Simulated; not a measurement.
# Dielectric response of ZnSe (110) films, part 4 of 7

Wanted: ε of zincblende ZnSe (110) by finite fields on slabs, and the band edges against the vacuum where run.

Plane-wave DFT, PBE, built-in PAW (the session's first sound run).

So far, gap on the k-mesh (eV): step 2 (relaxing the film, 10 atoms, units 5) 1.72; step 16 (the relaxed film, single point, 16 atoms, units 8) 1.53; step 17 (single point, 16 atoms, units 8, field 0.05 V/Å) 1.52; step 18 (atoms held, 16 atoms, units 8, field -0.05 V/Å) 1.52; step 20 (relaxing in the field, 16 atoms, units 8, field 0.05 V/Å) 1.53.

### 21. Relaxing in the field, 16 atoms, units 8, field -0.05 V/Å

The opposite sign, again from the field-free geometry; the difference of the two cancels what relaxes without a field.

Contents of input.yaml:

```yaml
crystal:
  lattice:
    - [4.00929545, 0.0, 0.0]
    - [0.0, 5.67, 0.0]
    - [0.0, 0.0, 32.0325340726]
  atoms:
    - { symbol: Zn, position: [0.5, 0.5583833696, 0.2920338624] }
    - { symbol: Se, position: [0.0, 0.7599798815, 0.2711047686] }
    - { symbol: Zn, position: [0.0, -0.0170949056, 0.3368735356] }
    - { symbol: Se, position: [0.5, 0.238257456, 0.3418138093] }
    - { symbol: Zn, position: [0.5, 0.4886448188, 0.4057146825] }
    - { symbol: Se, position: [0.0, 0.7433858172, 0.4031532564] }
    - { symbol: Zn, position: [0.0, -0.0124294606, 0.467115355] }
    - { symbol: Se, position: [0.5, 0.240873021, 0.4688732892] }
    - { symbol: Zn, position: [0.5, 0.4875705391, 0.5328846455] }
    - { symbol: Se, position: [0.0, 0.7408730212, 0.5311267103] }
    - { symbol: Zn, position: [0.0, -0.0113551799, 0.594285318] }
    - { symbol: Se, position: [0.5, 0.243385818, 0.5968467429] }
    - { symbol: Zn, position: [0.5, 0.482905095, 0.6631264654] }
    - { symbol: Se, position: [0.0, 0.7382574565, 0.6581861898] }
    - { symbol: Zn, position: [0.0, 0.0583833705, 0.7079661378] }
    - { symbol: Se, position: [0.5, 0.2599798816, 0.7288952313] }
kpoints:
  mp_grid: { grid: [8, 6, 1] }
hamiltonian:
  xc: pbe
scf:
  occupations: { method: fixed }
  convergence: { dr2_threshold: 1.0e-10 }
efield:
  axis: 3
  dipole_correction: true
  ramp_position: 0.97
  ramp_width: 0.06
  amplitude: -0.05
relax:
  f_tol: 0.0006
  max_steps: 70
output:
  write_potential: true
  write_density: true
  volumetric_format: npy
```

The run is started by

```console
dft run input.yaml --threads 16 --pin off --max-ram 32768MiB --backend cpu --events-out ev --progress --plain --runs-dir out
```

Numbers of over 12 decimals in the logs are rounded to 6 here.

What it wrote:

```text
[...]
Crystal: 16 atoms, lattice volume = 728.186 Å³
Basis set: ecut = 420 eV, 14281 PW (Γ), exchange–correlation on 54×80×432 points (8 copies of the dense FFT grid, shifted against one another)
Bands: 135, of which v1, the nominal top of the filled ones, is band 112 counted from 1 (111 counted from 0)
Symmetry: 2 space group operations
k-points: 20 of 48 (time reversal used)
[...]
- { symbol: Se, position: [0.5, 0.240866, 0.468902] }
    - { symbol: Zn, position: [0.5, 0.487539, 0.532856] }
    - { symbol: Se, position: [0, 0.740863, 0.531158] }
    - { symbol: Zn, position: [0, -0.011374, 0.594258] }
    - { symbol: Se, position: [0.5, 0.243363, 0.596884] }
    - { symbol: Zn, position: [0.5, 0.482883, 0.663095] }
    - { symbol: Se, position: [0, 0.738202, 0.658214] }
    - { symbol: Zn, position: [0, 0.058364, 0.707939] }
    - { symbol: Se, position: [0.5, 0.259920, 0.728922] }
[key lines of the parts left out:]
SCF converged after 9 iterations
Free energy (F): -70315.385440 eV
Fermi energy:    0.588611 eV
Dipole field:    D = -0.023721 V/Å  (p = -0.095460 e·Å, saw-weighted, corrected)
```

Wall time 63 s (16 threads of Arm Neoverse V2, shared host); peak memory 7.1 GiB; 16 min of CPU time.

Hardly anything moved in the relaxation; the energy changed by under 0.2 meV an atom.

The relaxation took 4 steps and lowered the energy by 1.0e-4 eV; the largest force on the free atoms ends at 3.5e-4 eV/Å.

The dipole is -0.0955 e·Å, and the gap on the mesh 1.529 eV.

### 22. Response with the atoms relaxed, 16 atoms, units 8

This step: plane-wave DFT, PBE, built-in PAW; response to a field along the normal, atoms relaxed.

Local field over the applied field, running mean. From the potentials at -0.05 and 0.05 V/Å; running mean over 2.005 Å, taken twice. The local field over applied field by z:

| z (Å) | local field over applied field |
| --- | --- |
| 4 | 0.999 |
| 5 | 0.990 |
| 6 | 0.928 |
| 7 | 0.759 |
| 8 | 0.480 |
| 9 | 0.185 |
| 10 | 0.0490 |
| 11 | 0.0830 |
| 12 | 0.118 |
| 13 | 0.0984 |
| 14 | 0.0835 |
| 15 | 0.0915 |
| 16 | 0.101 |
| 17 | 0.0917 |
| 18 | 0.0835 |
| 19 | 0.0986 |
| 20 | 0.118 |
| 21 | 0.0837 |
| 22 | 0.0473 |
| 23 | 0.176 |
| 24 | 0.470 |
| 25 | 0.753 |
| 26 | 0.925 |
| 27 | 0.990 |

The induced dipole is that of a conductor 15.20 Å thick.

### 23. Relaxation, 18 atoms, units 9

This step: plane-wave DFT, PBE, built-in PAW.

System of this step: ZnSe (110), 9 units. The cell holds 18 atoms: 9 Zn and 9 Se. Its edges and angles: a = 4.009 Å, b = 5.670 Å, c = 34.037 Å, α = 90.0°, β = 90.0°, γ = 90.0°. It derives from ZnSe (zincblende ZnSe). Vacuum lies along c.

The next thickness, treated alike, so that differences show the interior and the faces cancel.

Contents of input.yaml:

```yaml
crystal:
  lattice:
    - [4.00929545, 0.0, 0.0]
    - [0.0, 5.67, 0.0]
    - [0.0, 0.0, 34.0371817973]
  atoms:
    - { symbol: Zn, position: [0.5, 0.5, 0.2644167209] }
    - { symbol: Se, position: [0.0, 0.75, 0.2644167209] }
    - { symbol: Zn, position: [0.0, 0.0, 0.3233125407] }
    - { symbol: Se, position: [0.5, 0.25, 0.3233125407] }
    - { symbol: Zn, position: [0.5, 0.5, 0.3822083605] }
    - { symbol: Se, position: [0.0, 0.75, 0.3822083605] }
    - { symbol: Zn, position: [0.0, 0.0, 0.4411041802] }
    - { symbol: Se, position: [0.5, 0.25, 0.4411041802] }
    - { symbol: Zn, position: [0.5, 0.5, 0.5] }
    - { symbol: Se, position: [0.0, 0.75, 0.5] }
    - { symbol: Zn, position: [0.0, 0.0, 0.5588958198] }
    - { symbol: Se, position: [0.5, 0.25, 0.5588958198] }
    - { symbol: Zn, position: [0.5, 0.5, 0.6177916395] }
    - { symbol: Se, position: [0.0, 0.75, 0.6177916395] }
    - { symbol: Zn, position: [0.0, 0.0, 0.6766874593] }
    - { symbol: Se, position: [0.5, 0.25, 0.6766874593] }
    - { symbol: Zn, position: [0.5, 0.5, 0.7355832791] }
    - { symbol: Se, position: [0.0, 0.75, 0.7355832791] }
kpoints:
  mp_grid: { grid: [8, 6, 1] }
hamiltonian:
  xc: pbe
scf:
  occupations: { method: fixed }
  convergence: { dr2_threshold: 1.0e-09 }
efield:
  axis: 3
  dipole_correction: true
  ramp_position: 0.97
  ramp_width: 0.06
relax:
  f_tol: 0.003
  max_steps: 100
output:
  write_potential: true
  write_density: true
  volumetric_format: npy
```

What it wrote:

```text
[...]
Crystal: 18 atoms, lattice volume = 773.757 Å³
Basis set: ecut = 420 eV, 15199 PW (Γ), exchange–correlation on 54×80×480 points (8 copies of the dense FFT grid, shifted against one another)
Bands: 152, of which v1, the nominal top of the filled ones, is band 126 counted from 1 (125 counted from 0)
Symmetry: 2 space group operations
[...]
- { symbol: Zn, position: [0.0, -0.011861, 0.560522] }
    - { symbol: Se, position: [0.5, 0.241584, 0.559676] }
    - { symbol: Zn, position: [0.5, 0.489902, 0.618999] }
    - { symbol: Se, position: [0.0, 0.744699, 0.620967] }
    - { symbol: Zn, position: [0.0, -0.016255, 0.683389] }
    - { symbol: Se, position: [0.5, 0.239280, 0.679018] }
    - { symbol: Zn, position: [0.5, 0.559492, 0.725817] }
    - { symbol: Se, position: [0.0, 0.761332, 0.745375] }
[key lines of the parts left out:]
SCF converged after 9 iterations
Free energy (F): -79104.913803 eV
Fermi energy:    0.952156 eV
Dipole field:    D = 0.000000 V/Å  (p = 0.000001 e·Å, saw-weighted, corrected)
Work function:   Φ+ = 5.5990 eV   Φ− = 5.5990 eV
```

Elapsed: 1.8 min, on 16 threads; peak memory 8.4 GiB; 29 min of CPU time.

Relaxation path:

| step | energy less that of the first step (eV) | largest force component (eV/Å) |
| --- | --- | --- |
| 1 | 0.0000 | 1.0042 |
| 2 | -0.6714 | 0.5902 |
| 3 | -0.9500 | 0.1926 |
| 4 | -0.9926 | 0.0647 |
| 5 | -0.9941 | 0.0522 |
| 6 | -0.9953 | 0.0027 |

Forces are held to the 2 operations that the run works with; a distortion that breaks them can't arise in this run.

The atoms that moved most (Å):

| atom | dx | dy | dz | length |
| --- | --- | --- | --- | --- |
| Zn1 | 0.000 | 0.337 | 0.332 | 0.474 |
| Zn17 | 0.000 | 0.337 | -0.332 | 0.474 |
| Se2 | 0.000 | 0.064 | -0.333 | 0.339 |
| Se18 | 0.000 | 0.064 | 0.333 | 0.339 |
| Zn15 | 0.000 | -0.092 | 0.228 | 0.246 |
| Zn3 | 0.000 | -0.092 | -0.228 | 0.246 |
| Se6 | 0.000 | -0.030 | -0.108 | 0.112 |
| Se14 | 0.000 | -0.030 | 0.108 | 0.112 |

The relaxation took 6 steps and lowered the energy by 1.00 eV; the largest force on the free atoms ends at 0.0027 eV/Å.

The gap is 1.49 eV, with the valence edge 5.60 eV and the conduction edge 4.11 eV under the upper vacuum level.

### 24. The relaxed film, single point, 18 atoms, units 9

The next thickness, treated alike, so that differences show the interior and the faces cancel.

Contents of input.yaml:

```yaml
crystal:
  lattice:
    - [4.00929545, 0.0, 0.0]
    - [0.0, 5.67, 0.0]
    - [0.0, 0.0, 34.0371817973]
  atoms:
    - { symbol: Zn, position: [0.5, 0.5594916149, 0.2741826603] }
    - { symbol: Se, position: [0.0, 0.7613321715, 0.2546250542] }
    - { symbol: Zn, position: [0.0, -0.0162554865, 0.316610553] }
    - { symbol: Se, position: [0.5, 0.2392804909, 0.3209821058] }
    - { symbol: Zn, position: [0.5, 0.4899015033, 0.3810009377] }
    - { symbol: Se, position: [0.0, 0.7446994849, 0.3790326409] }
    - { symbol: Zn, position: [0.0, -0.0118608672, 0.4394776433] }
    - { symbol: Se, position: [0.5, 0.2415838243, 0.4403243786] }
    - { symbol: Zn, position: [0.5, 0.4903503711, 0.5000000004] }
    - { symbol: Se, position: [0.0, 0.7433041326, 0.4999999996] }
    - { symbol: Zn, position: [0.0, -0.0118608647, 0.5605223572] }
    - { symbol: Se, position: [0.5, 0.2415838263, 0.5596756207] }
    - { symbol: Zn, position: [0.5, 0.4899015057, 0.6189990632] }
    - { symbol: Se, position: [0.0, 0.7446994886, 0.620967358] }
    - { symbol: Zn, position: [0.0, -0.0162554808, 0.6833894489] }
    - { symbol: Se, position: [0.5, 0.239280494, 0.6790178925] }
    - { symbol: Zn, position: [0.5, 0.559491617, 0.7258173403] }
    - { symbol: Se, position: [0.0, 0.7613321741, 0.7453749454] }
kpoints:
  mp_grid: { grid: [8, 6, 1] }
hamiltonian:
  xc: pbe
scf:
  occupations: { method: fixed }
  convergence: { dr2_threshold: 1.0e-09 }
efield:
  axis: 3
  dipole_correction: true
  ramp_position: 0.97
  ramp_width: 0.06
output:
  eigenvalues: true
  write_potential: true
  write_density: true
  volumetric_format: npy
```

What it wrote:

```text
[...]
Crystal: 18 atoms, lattice volume = 773.757 Å³
Basis set: ecut = 420 eV, 15199 PW (Γ)
Bands: 152, of which v1, the nominal top of the filled ones, is band 126 counted from 1 (125 counted from 0)
Symmetry: 2 space group operations
k-points: 20 of 48 (time reversal used)
[...]
k-point 0: bands = [... 122 lower, 0.7282, 0.7947, 0.8829, 0.9522, 2.4436, 3.0947, 3.7499, 4.0104, ... 22 higher]
  k-point 1: bands = [... 122 lower, 0.6282, 0.6707, 0.7365, 0.7740, 3.0352, 3.2904, 3.6680, 4.0272, ... 22 higher]
  k-point 2: bands = [... 122 lower, 0.3723, 0.3738, 0.3754, 0.4287, 3.6449, 3.6941, 3.8387, 3.8600, ... 22 higher]
  k-point 19: bands = [... 122 lower, -0.0755, -0.0626, 0.1478, 0.1801, 3.4814, 3.6876, 3.9391, 4.5281, ... 22 higher]
[key lines of the parts left out:]
SCF converged after 10 iterations
Free energy (F): -79104.914288 eV
Fermi energy:    0.952173 eV
Dipole field:    D = 0.000000 V/Å  (p = 0.000000 e·Å, saw-weighted, corrected)
Work function:   Φ+ = 5.5990 eV   Φ− = 5.5990 eV
```

Wall time 28 s (16 threads); peak memory 8.4 GiB.

The gap is 1.49 eV, with the valence edge 5.60 eV and the conduction edge 4.11 eV under the upper vacuum level.

### 25. Single point, 18 atoms, units 9, field 0.05 V/Å

input.yaml, as its differences from that of step 24:

```diff
@@ -30,3 +30,3 @@
   occupations: { method: fixed }
-  convergence: { dr2_threshold: 1.0e-09 }
+  convergence: { dr2_threshold: 1.0e-10 }
 efield:
@@ -36,4 +36,4 @@
   ramp_width: 0.06
+  amplitude: 0.05
 output:
-  eigenvalues: true
   write_potential: true
```

What it wrote:

```text
[...]
Crystal: 18 atoms, lattice volume = 773.757 Å³
Basis set: ecut = 420 eV, 15199 PW (Γ)
Bands: 152, of which v1, the nominal top of the filled ones, is band 126 counted from 1 (125 counted from 0)
Symmetry: 2 space group operations
k-points: 20 of 48 (time reversal used)
[...]
k-point 0: bands = [... 122 lower, 0.7261, 0.7972, 0.8771, 0.9628, 2.4418, 3.0947, 3.7494, 4.0066, ... 22 higher]
  k-point 1: bands = [... 122 lower, 0.6250, 0.6746, 0.7255, 0.7916, 3.0305, 3.2924, 3.6676, 4.0223, ... 22 higher]
  k-point 2: bands = [... 122 lower, 0.3419, 0.3655, 0.4195, 0.4433, 3.6354, 3.6903, 3.8373, 3.8665, ... 22 higher]
  k-point 19: bands = [... 122 lower, -0.0745, -0.0598, 0.1307, 0.2017, 3.4782, 3.6866, 3.9409, 4.5281, ... 22 higher]
[key lines of the parts left out:]
SCF converged after 16 iterations
Free energy (F): -79104.916849 eV
Fermi energy:    0.962798 eV
Dipole field:    D = 0.023955 V/Å  (p = 0.102433 e·Å, saw-weighted, corrected)
```

Elapsed: 34 s, on 16 threads; peak memory 8.3 GiB.

The dipole is 0.102 e·Å, and the gap on the mesh 1.479 eV.

### 26. Atoms held, 18 atoms, units 9, field -0.05 V/Å

input.yaml, as its differences from that of step 25:

```diff
@@ -36,3 +36,3 @@
   ramp_width: 0.06
-  amplitude: 0.05
+  amplitude: -0.05
 output:
```

What it wrote:

```text
[...]
Crystal: 18 atoms, lattice volume = 773.757 Å³
Basis set: ecut = 420 eV, 15199 PW (Γ)
Bands: 152, of which v1, the nominal top of the filled ones, is band 126 counted from 1 (125 counted from 0)
Symmetry: 2 space group operations
k-points: 20 of 48 (time reversal used)
[...]
k-point 0: bands = [... 122 lower, 0.7261, 0.7972, 0.8771, 0.9628, 2.4418, 3.0947, 3.7494, 4.0066, ... 22 higher]
  k-point 1: bands = [... 122 lower, 0.6250, 0.6746, 0.7255, 0.7916, 3.0305, 3.2924, 3.6676, 4.0223, ... 22 higher]
  k-point 2: bands = [... 122 lower, 0.3419, 0.3655, 0.4195, 0.4433, 3.6354, 3.6903, 3.8373, 3.8665, ... 22 higher]
  k-point 19: bands = [... 122 lower, -0.0745, -0.0598, 0.1307, 0.2017, 3.4782, 3.6866, 3.9409, 4.5281, ... 22 higher]
[key lines of the parts left out:]
SCF converged after 16 iterations
Free energy (F): -79104.916849 eV
Fermi energy:    0.962798 eV
Dipole field:    D = -0.023955 V/Å  (p = -0.102433 e·Å, saw-weighted, corrected)
```

Elapsed: 35 s, on 16 threads; peak memory 8.4 GiB.

The dipole is -0.102 e·Å, and the gap on the mesh 1.479 eV.

### 27. Response with the atoms held, 18 atoms, units 9

This step: plane-wave DFT, PBE, built-in PAW; response to a field along the normal, atoms held.

Local field over the applied field, running mean. From the potentials at -0.05 and 0.05 V/Å; running mean over 2.005 Å, taken twice. Local field over applied field against z:

| z (Å) | local field over applied field |
| --- | --- |
| 4 | 0.999 |
| 5 | 0.991 |
| 6 | 0.936 |
| 7 | 0.752 |
| 8 | 0.453 |
| 9 | 0.213 |
| 10 | 0.133 |
| 11 | 0.136 |
| 12 | 0.138 |
| 13 | 0.135 |
| 14 | 0.136 |
| 15 | 0.137 |
| 16 | 0.137 |
| 17 | 0.136 |
| 18 | 0.137 |
| 19 | 0.137 |
| 20 | 0.136 |
| 21 | 0.135 |
| 22 | 0.138 |
| 23 | 0.136 |
| 24 | 0.132 |
| 25 | 0.207 |
| 26 | 0.441 |
| 27 | 0.743 |
| 28 | 0.932 |
| 29 | 0.990 |

The induced dipole is that of a conductor 16.31 Å thick.

### 28. Relaxing the film, 24 atoms, units 12

This step: plane-wave DFT, PBE, built-in PAW.

System of this step: ZnSe (110), 12 units. The cell holds 24 atoms: 12 Zn and 12 Se. Its edges and angles: a = 4.009 Å, b = 5.670 Å, c = 40.051 Å, α = 90.0°, β = 90.0°, γ = 90.0°. It derives from ZnSe (zincblende ZnSe). Vacuum lies along c.

The next thickness, treated alike, so that differences show the interior and the faces cancel.

Contents of input.yaml:

```yaml
crystal:
  lattice:
    - [4.00929545, 0.0, 0.0]
    - [0.0, 5.67, 0.0]
    - [0.0, 0.0, 40.0511249713]
  atoms:
    - { symbol: Zn, position: [0.5, 0.5, 0.2247127891] }
    - { symbol: Se, position: [0.0, 0.75, 0.2247127891] }
    - { symbol: Zn, position: [0.0, 0.0, 0.2747650093] }
    - { symbol: Se, position: [0.5, 0.25, 0.2747650093] }
    - { symbol: Zn, position: [0.5, 0.5, 0.3248172294] }
    - { symbol: Se, position: [0.0, 0.75, 0.3248172294] }
    - { symbol: Zn, position: [0.0, 0.0, 0.3748694496] }
    - { symbol: Se, position: [0.5, 0.25, 0.3748694496] }
    - { symbol: Zn, position: [0.5, 0.5, 0.4249216698] }
    - { symbol: Se, position: [0.0, 0.75, 0.4249216698] }
    - { symbol: Zn, position: [0.0, 0.0, 0.4749738899] }
    - { symbol: Se, position: [0.5, 0.25, 0.4749738899] }
    - { symbol: Zn, position: [0.5, 0.5, 0.5250261101] }
    - { symbol: Se, position: [0.0, 0.75, 0.5250261101] }
    - { symbol: Zn, position: [0.0, 0.0, 0.5750783302] }
    - { symbol: Se, position: [0.5, 0.25, 0.5750783302] }
    - { symbol: Zn, position: [0.5, 0.5, 0.6251305504] }
    - { symbol: Se, position: [0.0, 0.75, 0.6251305504] }
    - { symbol: Zn, position: [0.0, 0.0, 0.6751827706] }
    - { symbol: Se, position: [0.5, 0.25, 0.6751827706] }
    - { symbol: Zn, position: [0.5, 0.5, 0.7252349907] }
    - { symbol: Se, position: [0.0, 0.75, 0.7252349907] }
    - { symbol: Zn, position: [0.0, 0.0, 0.7752872109] }
    - { symbol: Se, position: [0.5, 0.25, 0.7752872109] }
kpoints:
  mp_grid: { grid: [8, 6, 1] }
hamiltonian:
  xc: pbe
scf:
  occupations: { method: fixed }
  convergence: { dr2_threshold: 1.0e-09 }
efield:
  axis: 3
  dipole_correction: true
  ramp_position: 0.97
  ramp_width: 0.06
relax:
  f_tol: 0.003
  max_steps: 100
output:
  write_potential: true
  write_density: true
  volumetric_format: npy
```

What it wrote:

```text
[...]
Crystal: 24 atoms, lattice volume = 910.470 Å³
Basis set: ecut = 420 eV, 17867 PW (Γ), exchange–correlation on 54×80×540 points (8 copies of the dense FFT grid, shifted against one another)
Bands: 202, of which v1, the nominal top of the filled ones, is band 168 counted from 1 (167 counted from 0)
Symmetry: 2 space group operations
[...]
- { symbol: Zn, position: [2.6540218511589315e-18, -0.00787595, 0.677576] }
    - { symbol: Se, position: [0.5, 0.246921, 0.679396] }
    - { symbol: Zn, position: [0.5, 0.486177, 0.732432] }
    - { symbol: Se, position: [3.758010222274744e-18, 0.741613, 0.728623] }
    - { symbol: Zn, position: [-7.624268137764432e-18, 0.061815, 0.768413] }
    - { symbol: Se, position: [0.5, 0.263621, 0.785076] }
[key lines of the parts left out:]
SCF converged after 6 iterations
Free energy (F): -105473.513948 eV
Fermi energy:    1.830615 eV
Dipole field:    D = 0.000000 V/Å  (p = 0.000001 e·Å, saw-weighted, corrected)
Work function:   Φ+ = 5.5929 eV   Φ− = 5.5929 eV
```

It took 3.8 min on 16 threads; peak memory 13 GiB; 60 min of CPU time.

The relaxation took 7 steps and lowered the energy by 1.0 eV; the largest force on the free atoms ends at 6.4e-4 eV/Å.

The gap is 1.40 eV, with the valence edge 5.59 eV and the conduction edge 4.19 eV under the upper vacuum level.

[end of part 4 of 7]

[Logs are printed without paths, hosts, clocks, repeated set-up lines and the standing remarks that a program may print on its own settings, such as how far it seeks lower states.]

[Hosts, paths, dates, database ids (printed as entryN), source tags and the programs' standing remarks are cut or masked in the printed files.]

[Maps of the electrostatic potential energy from the program leave out the sawtooth potential of an applied field or a dipole correction, so their vacuum need not be flat; planar profiles and work functions include it.]
